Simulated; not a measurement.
An Al vacancy and a N vacancy, 3.63 Å apart on the ideal sites in zincblende AlN, 62 atoms, charge 0

All numbers come from an electronic-structure code (PAW, plane waves, no spin–orbit coupling) at the single k point (¼, ¼, ¼) without its symmetry partners. The atoms were relaxed with PBEsol in a fixed cell; other functionals are single points on those atoms unless said otherwise. The valence top and gap of the host come from its small cell on a dense mesh, with the band extrema sought between the mesh points, lined up by the mean potential, PBEsol gap 3.19 eV, r²SCAN gap 3.94 eV.

Cell: a = 8.755 Å, b = 8.755 Å, c = 8.755 Å, α = 90.00°, β = 90.00°, γ = 90.00°.

Nearest atoms after relaxation, from the placed atom (for vacancies from the middle of the vacant sites): Al at 1.83 Å, Al at 1.83 Å, N at 1.90 Å, N at 1.90 Å, Al at 2.83 Å, N at 2.84 Å, N at 2.85 Å, Al at 2.85 Å.

Chemical potentials μ are those of reference phases of the elements at zero temperature by the same functional (the usual solids, diamond for C, grey Sn, and the molecules H2, N2, O2, F2, Cl2, Br2 and S8).

```
functional  E(defect) − E(host) − Σ nμ + q·E_VBM (eV)  monopole (eV)  alignment (eV)  formation energy at E_F = VBM (eV)  moment (μB)                         wall time, shared host
    PBEsol                                      12.77           0.00            0.00                               12.77          2.0  50 s on 7 threads of Neoverse-V2 (relaxation)
```

**Question.** Estimate the formation energy and moment that r²SCAN gives on these atoms.

**Answer.** 13.41 eV at E_F = VBM, moment 2.0 μB.

r²SCAN one-electron levels near the gap (the ten most localised at most), from the host's valence top:

```tsv
level (eV)	spin	filling	atoms sharing it	element of the atom with most weight
-0.02	up	1.00	9.8	N
0.02	down	1.00	8.6	N
0.02	down	1.00	9.5	N
0.17	up	1.00	5.7	N
0.37	down	1.00	13.6	N
0.51	up	1.00	13.8	Al
1.04	up	1.00	2.1	N
1.47	down	0.90	2.9	N
1.52	down	0.10	3.9	N
1.77	down	0.00	2.9	N
```

All elements are taken at their own reference at once; growth conditions shift these energies, within the limits that competing phases set.

One k point and a cell of this size can leave errors of several tenths of an eV in such numbers.
